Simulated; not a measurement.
Runs of the program on WC. Symmetry: Cmmm, No. 65, orthorhombic system. Conventional cell: a = 3.281 Å, b = 4.236 Å, c = 4.309 Å, α = 90.00°, β = 90.00°, γ = 90.00°. Around W (site symmetry mmm) lie 4 W at 2.68 Å and 8 C at 2.71 to 3.02 Å. C (site symmetry mmm) is surrounded by 4 C at 2.68 Å and 8 W at 2.71 to 3.02 Å. The cell was built by a generator and needn't be a form met in nature.

```tsv
task	level	cell	k mesh	points for each segment of the path	mesh quality	gap on the mesh (eV)	pressure (GPa)	relaxed volume (Å³/atom)
relaxation of cell and atoms	RPBE	relaxed	10 × 10 × 6	-	not flagged	none	0.0	12.07
phonons	PBE	as given	7 × 7 × 5	-	not flagged	none	-	-
relaxation of cell and atoms	PBE	relaxed	10 × 10 × 6	-	not flagged	none	0.0	(a)
relaxation of cell and atoms	PBEsol+D3(BJ)	relaxed	10 × 10 × 6	-	not flagged	none	0.0	11.04
relaxation of cell and atoms	HSE06	relaxed	5 × 5 × 3	-	coarse	none	-	11.15
relaxation of cell and atoms	HSEsol	relaxed	5 × 5 × 3	-	coarse	none	-	(b)
band structure	RPBE	as given	10 × 10 × 6	14	not flagged	none	-29.5	-
relaxation of cell and atoms	revPBE+D3(BJ)	relaxed	10 × 10 × 6	-	not flagged	none	0.0	11.23
```

Alike in all rows: potentials or basis built-in PAW; no spin polarisation; cutoff (eV) 420; smearing fermi-dirac 0.05 eV.

**Question.** Estimate the missing entries.

**Answer.** (a) 11.80; (b) 10.95.

Caveats: some runs use coarse meshes; the volume moved by over 15 % (some runs); the plane-wave basis is chosen anew once the cell has moved, so the energies of steps on either side of that aren't comparable (some runs); the PAW data sets come from PBE, with cores solved anew for the run's functional, which leaves a small shift of forces and pressure (some runs); the potentials were made for another functional, which shifts forces and pressure (some runs); pairwise dispersion overbinds metals, which lowers pressure and volume (some runs); some modes are imaginary (some runs); the pressure on the cell as given is tens of GPa (some runs).

A k mesh can miss the band edges, and the runs leave out spin-orbit coupling on W.

A gap of «none» marks a metal or a gap under the smearing width.

Not every run made on this cell is shown here.

Run times: 8 timed runs behind this needed 1.1 s to 3 min of wall time each (median 26 s), on 2 threads of various AMD EPYC and Arm Neoverse processors, plus one NVIDIA H100 GPU for 2 of the runs. Of these: RPBE band structure (2 atoms), 1.1 s on 2 threads; PBE phonon run, 5 s on 2 threads; PBE cell relaxation (2 atoms), 25 s on 2 threads; revPBE+D3(BJ) cell relaxation (2 atoms), 28 s on 2 threads; HSEsol cell relaxation (2 atoms), 77 s on one NVIDIA H100 GPU, with 2 threads; HSE06 cell relaxation (2 atoms), 3 min on one NVIDIA H100 GPU, with 2 threads. The times give a sense of scale, and aren't a controlled comparison. The hosts were shared with other jobs. The program was a development build.
